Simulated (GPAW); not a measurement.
# GaF (P4/mmm) in GPAW: single point with PBE

Aim: the single point of GaF with PBE.

Program: GPAW 26.7.0. These are calculated values, not measurements. Logs are shortened: lines on timing, memory, paths and dates and some standing lists are left out, and cuts for length are marked. The log counts tension as positive stress, the text compression.

### 1 Starting point

The structure is tetragonal, space group P4/mmm (No. 123). The conventional cell has a = 2.888 Å, b = 2.888 Å, c = 3.916 Å, α = 90.00°, β = 90.00°, γ = 90.00°. Around Ga (site symmetry 4/mmm) lie 8 F at 2.83 Å and 4 Ga at 2.89 Å. F (site symmetry 4/mmm) has 8 Ga at 2.83 Å and 4 F at 2.89 Å as nearest neighbours.

The cell was built by a generator and needn't be a form met in nature.

### 2 Single point, PBE

run.py reads:

```python
from ase import Atoms
from ase.dft.bandgap import bandgap
from ase.io import write
from ase.units import GPa
from gpaw import GPAW, PW

atoms = Atoms(['Ga', 'F'],
              cell=[[2.8876551, 0.0, 0.0],
                    [0.0, 2.8876551, 0.0],
                    [0.0, 0.0, 3.9161309]],
              scaled_positions=[[0.0, 0.0, 0.0],
                                [0.5, 0.5, 0.5]],
              pbc=True)

calc = GPAW(mode=PW(600),
            xc='PBE',
            kpts={'size': (7, 7, 6), 'gamma': True},
            occupations={'name': 'fermi-dirac', 'width': 0.05},
            nbands=13,
            maxiter=120,
            txt='gpaw.txt')
atoms.calc = calc
energy = atoms.get_potential_energy()
forces = atoms.get_forces()
stress = atoms.get_stress()
calc.write('gs.gpw')
write('result.traj', atoms)
print(f'Energy: {energy:.6f} eV')
print('Forces (eV/A):')
print(forces.round(4))
print('Stress (GPa):', (stress / GPa).round(3))
print('Fermi level:', round(calc.get_fermi_level(), 4), 'eV')
print(f'Gap: {bandgap(calc)[0]:.4f} eV, direct: {bandgap(calc, direct=True)[0]:.4f} eV')
```

Potentials or basis: GPAW PAW data sets (gpaw-data 1.2.1), pw.

Started as:

```sh
$ OMP_NUM_THREADS=1 python run.py
```

gpaw.txt:

```text
__  _  _
 | _ |_)|_||  |
 |__||  | ||/\| - 26.7.0

Input parameters:
  mode=PW(ecut=600.0),
  kpts=MonkhorstPack(size=(7, 7, 6), gamma=True),
  maxiter=120,
  nbands=13,
  occupations=Occupations(name='fermi-dirac', width=0.05),
  xc=XC(name='PBE')

Diagonalizing LCAO Hamiltonian
Converting LCAO to pw mode
   .------.
  /|      |
 * |      |
 | | F    |
 | |      |
 | .------.
 |/      /
 Ga-----*

Atoms  # Å, Bohr magnetons
|   | symbol |        x |        y |        z |    initial magnetic moments |
|---|--------|----------|----------|----------|-----------------------------|
| 0 |     Ga | 0.000000 | 0.000000 | 0.000000 | ( 0.0000,  0.0000,  0.0000) |
| 1 |      F | 1.443828 | 1.443828 | 1.958065 | ( 0.0000,  0.0000,  0.0000) |

Unit cell  # Å
| periodic |        x |        y |        z |  lengths |    angles |
|----------|----------|----------|----------|----------|-----------|
|      yes | 2.887655 | 0.000000 | 0.000000 | 2.887655 | 90.000000 |
|      yes | 0.000000 | 2.887655 | 0.000000 | 2.887655 | 90.000000 |
|      yes | 0.000000 | 0.000000 | 3.916131 | 3.916131 | 90.000000 |

Number of symmetries: 16
Symmetry operations  # r_c * U_cc + t_c -> r_c
|    | kind |            matrix            |
|----|------|------------------------------|
|  0 |  E   |  1, 0, 0,  0, 1, 0,  0, 0, 1 |
|  1 |  σ   |  1, 0, 0,  0, 1, 0,  0, 0,-1 |
|  2 |  σ   |  1, 0, 0,  0,-1, 0,  0, 0, 1 |
|  3 |  C2  |  1, 0, 0,  0,-1, 0,  0, 0,-1 |
|  4 |  σ   |  0, 1, 0,  1, 0, 0,  0, 0, 1 |
|  5 |  C2  |  0, 1, 0,  1, 0, 0,  0, 0,-1 |
|  6 |  C4  |  0, 1, 0, -1, 0, 0,  0, 0, 1 |
|  7 |  S4  |  0, 1, 0, -1, 0, 0,  0, 0,-1 |
|  8 |  C4  |  0,-1, 0,  1, 0, 0,  0, 0, 1 |
|  9 |  S4  |  0,-1, 0,  1, 0, 0,  0, 0,-1 |
| 10 |  σ   |  0,-1, 0, -1, 0, 0,  0, 0, 1 |
| 11 |  C2  |  0,-1, 0, -1, 0, 0,  0, 0,-1 |
| 12 |  σ   | -1, 0, 0,  0, 1, 0,  0, 0, 1 |
| 13 |  C2  | -1, 0, 0,  0, 1, 0,  0, 0,-1 |
| 14 |  C2  | -1, 0, 0,  0,-1, 0,  0, 0, 1 |
| 15 |  i   | -1, 0, 0,  0,-1, 0,  0, 0,-1 |

BZ-sampling:
  Number of BZ points: 294
  Number of IBZ points: 40

  Monkhorst-Pack size: [7, 7, 6]
  Monkhorst-Pack shift: [0.0, 0.0, 0.08333333333333333]

K-points  # in reciprocal-cell coordinates
|     |                                coordinates |     weight |
|-----|--------------------------------------------|------------|
|   0 | (  0.00000000,   0.00000000,   0.00000000) | 0.00340136 |
|   1 | (  0.00000000,   0.00000000,   0.16666667) | 0.00680272 |
|   2 | (  0.00000000,   0.00000000,   0.33333333) | 0.00680272 |
|   3 | (  0.00000000,   0.00000000,   0.50000000) | 0.00340136 |
|   4 | (  0.14285714,   0.00000000,   0.00000000) | 0.01360544 |
|   5 | (  0.14285714,   0.00000000,   0.16666667) | 0.02721088 |
|   6 | (  0.14285714,   0.00000000,   0.33333333) | 0.02721088 |
|   7 | (  0.14285714,   0.00000000,   0.50000000) | 0.01360544 |
|   8 | (  0.14285714,   0.14285714,   0.00000000) | 0.01360544 |
|   9 | (  0.14285714,   0.14285714,   0.16666667) | 0.02721088 |
| ... |                                            |            |
|  39 | (  0.42857143,   0.42857143,   0.50000000) | 0.01360544 |

Plane wave coefficients: 1104
Cutoff: 600.0 eV

Spin-components: 1 (collinear spins)
Bands:           13
Projectors:      10
Spin-degeneracy: 2
Datatype:        complex128

Parallelization:
  kpt:    1
  domain: 1
  band:   1

Density:
  Valence electrons: 10.0
  Components: 1
  Grid points: [18 18 24]
  Charge: 0.0  # |e|

Potential:
  Grid points: [18 18 24]

species:
  Ga:
    name:    Gallium
    Z:       31.0
    valence: 3
    core:    28
    charge:  0.0  # [|e|]
    compensation charges:
      type: gauss
      rc: 0.37  # [Å]
      lmax: 2
    cutoffs:
      filter: 2.06  # [Å]
      core: 4.17  # [Å]
    projectors
    | kind |    occ | energy [eV] | rcut [Å] |
    |------|--------|-------------|----------|
    |   4s |  2.000 |      -8.945 |    1.164 |
    |   4p |  1.000 |      -2.580 |    1.164 |
    |    s |        |      18.266 |    1.164 |
    |    p |        |      24.631 |    1.164 |
    |    d |        |       0.000 |    1.164 |

    Using partial waves for Ga as LCAO basis

  F:
    name:    Fluorine
    Z:       9.0
    valence: 7
    core:    2
    charge:  0.0  # [|e|]
    compensation charges:
      type: gauss
      rc: 0.20  # [Å]
      lmax: 2
    cutoffs:
      filter: 1.14  # [Å]
      core: 0.74  # [Å]
    projectors
    | kind |    occ | energy [eV] | rcut [Å] |
    |------|--------|-------------|----------|
    |   2s |  2.000 |     -29.898 |    0.635 |
    |   2p |  5.000 |     -11.110 |    0.635 |
    |    s |        |      -2.687 |    0.635 |
    |    p |        |      16.102 |    0.635 |
    |    d |        |       0.000 |    0.635 |

    Using partial waves for F as LCAO basis

Reference energy: -55598.752314  # eV

eigensolver:
  PPCG
  Converge bands: occupied
  niter=2

density mixing:
  MSR1-Mixer
  Pratt-step length: 0.05
  Maximum mixing coefficient: 0.75
  Old densities: 10
  SVD Regularization: 0.005
  Good broyden scale: 1.0
  Trust region scale: 1.0
  Backstep threshold: 4.0
  History deletion threshold: 6.0
  Fourier metric: weight=20.0, sigma=0.015

occupation numbers:
  Fermi-Dirac:
    width: 0.0500  # eV

poisson solver:
  ecut: 4800.0  # eV

xc functional:
  name: PBE with 2 nearest neighbor stencil

convergence criteria:
- Maximum [total energy] change in last 3 cyles: 0.0005 eV / valence electron
- Maximum integral of absolute [dens]ity change: 0.0001 electrons / valence electron
- Maximum integral of absolute [eigenst]ate change: 4e-08 eV^2 / valence electron
maximum number of iterations: 120

SCF iterations
|iter     | |      energy | eigst |  dens |
|---------|-|-------------|-------|-------|
|iter:   1| |   -8.185486 | -0.70 |       |
|iter:   2| |   -7.892027 | -2.30 | -0.91 |
|iter:   3| |   -7.147814 | -0.88 | -0.96 |
|iter:   4| |   -7.122488 | -2.20 | -1.41 |
|iter:   5| |   -7.116503 | -3.22 | -1.67 |
|iter:   6| |   -7.115858 | -4.32 | -2.37 |
|iter:   7| |   -7.115910c| -4.75 | -2.72 |
|iter:   8| |   -7.115894c| -5.96 | -3.28 |
|iter:   9| |   -7.115894c| -7.85c| -4.07c|

Converged in 9 steps
Energy contributions relative to reference atoms: (reference = -55598.752314)

Energy contributions:
  Kinetic:           5.197401
  Coulomb:          -5.720945
  Zero:              0.231088
  External:          0.000000
  Xc:               -6.823427
  Entropy:          -0.000022
  Spinorbit:         0.000000
  ----------------------------
  Free energy:      -7.115905
  Extrapolated:     -7.115894

dipole moment: (-7.509755, -7.509755, -10.184452)  # |e|*Ang

Fermi level: 2.636
Eigenvalues  # (at kpt = [0.000, 0.000, 0.000])
| band index |      eig [eV] | occ [0-2] |
|------------|---------------|-----------|
|          0 |       -18.775 |     2.000 |
|          1 |        -4.010 |     2.000 |
|          2 |        -1.025 |     2.000 |
|          3 |         0.613 |     2.000 |
|          4 |         0.613 |     2.000 |
|          5 |         8.161 |     0.000 |
|          6 |        11.665 |     0.000 |
|          7 |        12.761 |     0.000 |
|          8 |        12.761 |     0.000 |
|          9 |        14.443 |     0.000 |
|         10 |        19.536 |     0.000 |
|         11 |        22.097 |     0.000 |
|         12 |        22.097 |     0.000 |

Gap: 0.766 eV
Transition (v -> c):
  (s=0, k=37, n=4, [0.43, 0.43, 0.17]) -> (s=0, k=24, n=5, [0.43, 0.00, 0.00])
Direct/indirect transitions are different
Direct gap: 1.996 eV
Transition at: (s=0, k=24, n=4, [0.43, 0.00, 0.00])

Forces  # eV/Ang
|        x |        y |       z |
|----------|----------|---------|
| -0.00000 |  0.00000 | 0.00000 |  # Ga   0
| -0.00000 | -0.00000 | 0.00000 |  # F    1

Stress tensor  # eV/Ang^3
|         x |         y |        z |
|-----------|-----------|----------|
| -0.004243 |  0.000000 | 0.000000 |
|  0.000000 | -0.004243 | 0.000000 |
|  0.000000 |  0.000000 | 0.093280 |

# Writing to gs.gpw (mode='')
```

It took 12 s on 1 thread of Arm Neoverse V1, shared host; peak memory 0.14 GiB.

What came out:

```yaml
Free_energy: -7.1159 eV
Pressure: -4.5 GPa
Band_gap_on_the_k_mesh: 0.77 eV, indirect (least direct gap 2.00 eV)
```

Caveat: the cutoff is short for stress and forces, so pressures can be off by a GPa or more; an odd mesh through Γ misses points on the zone boundary, where band edges often lie.
